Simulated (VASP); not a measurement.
A run of VASP 6.6.1 is set up as follows.

The input INCAR:

```
  PREC = Accurate
  ENCUT = 520
  EDIFF = 1E-6
  ISMEAR = 0
  SIGMA = 0.02
  LREAL = False
  LASPH = True
  NELM = 60
  ALGO = Normal
  ISIF = 2
  LWAVE = False
  LCHARG = True
  LELF = True
```

Contents of KPOINTS:

```
Automatic mesh
0
Gamma
  11 11 10
```

File POSCAR:

```
CuO
1.0
    2.8363251100      0.0000000000      0.0000000000
   -1.4181625500      2.4563296000      0.0000000000
    0.0000000000      0.0000000000      2.7681127800
Cu O
1 1
Direct
    0.0000000000      0.0000000000      0.0000000000
    0.6666666667      0.3333333333      0.5000000000
```

Potentials or basis: VASP PAW LDA potentials, release 64 (Cu, O).

Launch:

```sh
$ cat potpaw_LDA.64/Cu/POTCAR potpaw_LDA.64/O/POTCAR > POTCAR
$ mpirun -np 1 vasp_std > vasp.out
```

**Question.** What does it give for the band gap on the k mesh?

**Answer.** None (metal or under the smearing width).

**Question.** What does it give for the pressure?

**Answer.** -16.1 GPa.

Stress tensor (GPa, compression positive):
```
-11.73   0.00   0.00
  0.00 -11.73   0.00
  0.00   0.00 -24.97
```

Caveat: so large a pressure means that the cell lies far from this level's equilibrium, or that cutoff or potentials fall short; an odd number of electrons without spin polarisation forces a metal; a magnetic or distorted state may lie lower; the run has no spin polarisation; semilocal functionals often make such compounds metallic where correlation or magnetic order opens a gap, which also shifts bond lengths. With open d or f shells a metallic result of LDA can be an artefact of self-interaction; +U or a hybrid may open a gap.

Run time: the VASP run behind this (2 atoms in its input) took 12 s on one MPI rank of AMD EPYC 9R45 (Zen 5). The host was shared with other jobs.
